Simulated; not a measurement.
The calculation used an electronic-structure code, DFT PBE, scalar-relativistic, plane waves, PAW. All cells share a 420 eV cutoff and Γ-centred k meshes spaced at most about 0.3 Å⁻¹ (about 0.25 or finer for metals, 2π included). No spin polarisation.

Each guess is relaxed in cell and atoms at zero pressure, on a coarse mesh first where it starts far from rest and then on a converged one. The steps can't lower the symmetry of the start, but it can rise. Energies are static (0 K, no zero-point motion).

Two unrelaxed guesses for BaZn₃H:

Guess 1.

```yaml
crystal:
  lattice:
    - [4.25118, 0.00000, 0.00000]
    - [0.00000, 4.25118, 0.00000]
    - [0.00000, 0.00000, 4.25118]
  atoms:
    - { symbol: Ba, position: [0.00000, 0.00000, 0.00000] }
    - { symbol: Zn, position: [0.00000, 0.50000, 0.50000] }
    - { symbol: Zn, position: [0.50000, 0.00000, 0.50000] }
    - { symbol: Zn, position: [0.50000, 0.50000, 0.00000] }
    - { symbol: H, position: [0.50000, 0.50000, 0.50000] }
```

Guess 2.

```yaml
crystal:
  lattice:
    - [3.61188, 0.00000, 0.00000]
    - [0.00000, 3.61188, 0.00000]
    - [0.00000, 0.00000, 3.55802]
  atoms:
    - { symbol: Ba, position: [0.00000, 0.00000, 0.10161] }
    - { symbol: Zn, position: [0.50000, 0.00000, 0.99454] }
    - { symbol: Zn, position: [0.00000, 0.50000, 0.99454] }
    - { symbol: Zn, position: [0.50000, 0.50000, 0.90140] }
    - { symbol: H, position: [0.00000, 0.00000, 0.67249] }
```

Task: Do they relax into the same structure? If not, which is lower?

Result: No. Guess 2 ends lower, by 259 meV/atom. Guess 1: Pm-3m at 15.4 Å³/atom → Pm-3m (antiperovskite type) at 22.5 Å³/atom; Guess 2: P4mm at 9.3 Å³/atom → P4mm at 22.0 Å³/atom. The shortest distance is 2.41 Å (Zn–H) in the end of guess 1 and 2.27 Å (Zn–H) in the end of guess 2. End of guess 1. Conventional cell: a = 4.825 Å. Ba has 12 Zn at 3.41 Å; Zn has 2 H at 2.41 Å, 4 Ba at 3.41 Å and 8 Zn at 3.41 Å; H has 6 Zn at 2.41 Å. End of guess 2. Conventional cell: a = 4.532 Å, c = 5.360 Å. Ba is surrounded by 2 H at 2.62–2.74 Å, 12 Zn at 3.49–3.53 Å and 4 Ba at 4.53 Å; Zn on a site of symmetry 2mm is surrounded by 2 H at 2.27 Å, 2 Zn at 2.57 Å, 4 Zn at 3.20 Å and 4 Ba at 3.49–3.53 Å; around H lie 4 Zn at 2.27 Å and 2 Ba at 2.62–2.74 Å; 1 more site not described.

Ends held by symmetry can be saddle points. Even the lowest of the cells shown lies +0.03 eV/atom against the elements. With hydrogen, zero-point motion can shift such differences by 10 meV/atom or more. Some types were kept out of the candidates beforehand, so the set may lack a known form.
